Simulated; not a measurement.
Elements on the sites of an ideal fcc lattice, at a guessed lattice constant:

```yaml
crystal:
  lattice:
    - [-6.64912, 4.43274, 2.21637]
    - [6.64912, 4.43274, -2.21637]
    - [-2.21637, -4.43274, -6.64912]
  atoms:
    - { symbol: Zn, position: [0.10000, 0.70000, 0.80000] }
    - { symbol: Zn, position: [0.00000, 0.00000, 0.00000] }
    - { symbol: Zn, position: [0.95000, 0.65000, 0.10000] }
    - { symbol: Ag, position: [0.05000, 0.35000, 0.90000] }
    - { symbol: Ag, position: [0.15000, 0.05000, 0.70000] }
    - { symbol: Ag, position: [0.65000, 0.55000, 0.70000] }
    - { symbol: Ag, position: [0.70000, 0.90000, 0.60000] }
    - { symbol: Ag, position: [0.35000, 0.45000, 0.30000] }
    - { symbol: Ag, position: [0.80000, 0.60000, 0.40000] }
    - { symbol: Ag, position: [0.85000, 0.95000, 0.30000] }
    - { symbol: Ag, position: [0.50000, 0.50000, 0.00000] }
    - { symbol: In, position: [0.55000, 0.85000, 0.90000] }
    - { symbol: In, position: [0.20000, 0.40000, 0.60000] }
    - { symbol: In, position: [0.25000, 0.75000, 0.50000] }
    - { symbol: In, position: [0.60000, 0.20000, 0.80000] }
    - { symbol: In, position: [0.30000, 0.10000, 0.40000] }
    - { symbol: In, position: [0.40000, 0.80000, 0.20000] }
    - { symbol: In, position: [0.75000, 0.25000, 0.50000] }
    - { symbol: In, position: [0.45000, 0.15000, 0.10000] }
    - { symbol: In, position: [0.90000, 0.30000, 0.20000] }
```

Cell and atoms were relaxed without symmetry on coarser meshes and computed once more. Method: DFT PBEsol, scalar-relativistic, plane waves, PAW.

Plane waves to 420 eV, a k mesh through Γ of 6×6×4 on the computed 20-atom cell and Gaussian smearing (0.10 eV); no spin polarisation.

The relaxation ran on 2×2×2 (shifted) k points with a smearing of 0.1 eV, from sites shaken by 0.02 Å.

Q: What does the relaxation give?

A: A volume of 20.02 Å³/atom and no gap on the mesh. It lies 0.03 eV/atom above the elements' standard states (static lattices, no corrections for gases). The atoms leave their sites by 0.89 Å (root mean square) and 1.27 Å at most, and the cell stretches by up to 23.8 % at fixed volume, so the lattice hasn't survived.

```yaml
crystal:
  lattice:
    - [-5.60501, 4.07463, 2.03398]
    - [5.72567, 4.01447, -1.55166]
    - [-2.78905, -4.43645, -8.14043]
  atoms:
    - { symbol: Zn, position: [0.03127, 0.68071, 0.85932] }
    - { symbol: Zn, position: [0.15871, 0.10357, 0.05551] }
    - { symbol: Zn, position: [0.84758, 0.57383, 0.11194] }
    - { symbol: Ag, position: [0.96101, 0.29512, 0.91480] }
    - { symbol: Ag, position: [0.13191, 0.00190, 0.74831] }
    - { symbol: Ag, position: [0.69498, 0.62793, 0.62622] }
    - { symbol: Ag, position: [0.71590, 0.97681, 0.55443] }
    - { symbol: Ag, position: [0.45798, 0.50815, 0.30303] }
    - { symbol: Ag, position: [0.91670, 0.68828, 0.42332] }
    - { symbol: Ag, position: [0.73473, 0.88709, 0.24788] }
    - { symbol: Ag, position: [0.42425, 0.44895, 0.99176] }
    - { symbol: In, position: [0.70407, 0.80049, 0.92613] }
    - { symbol: In, position: [0.12711, 0.36484, 0.67872] }
    - { symbol: In, position: [0.34143, 0.74516, 0.60324] }
    - { symbol: In, position: [0.57045, 0.27876, 0.73071] }
    - { symbol: In, position: [0.19907, 0.07409, 0.39792] }
    - { symbol: In, position: [0.28972, 0.75635, 0.17079] }
    - { symbol: In, position: [0.66837, 0.25443, 0.40324] }
    - { symbol: In, position: [0.51600, 0.08738, 0.00790] }
    - { symbol: In, position: [0.01501, 0.33999, 0.26120] }
```

The final mesh leaves forces up to 0.16 eV/Å and stresses up to 0.7 GPa: the relaxation ran on a coarser mesh, so the cell's shape, its bonds and its energy belong partly to that mesh.

Cost: 2 runs of about 27 core-minutes in all (earlier runs that led there not counted), on AMD EPYC 9R14 (Zen 4) (shared hosts).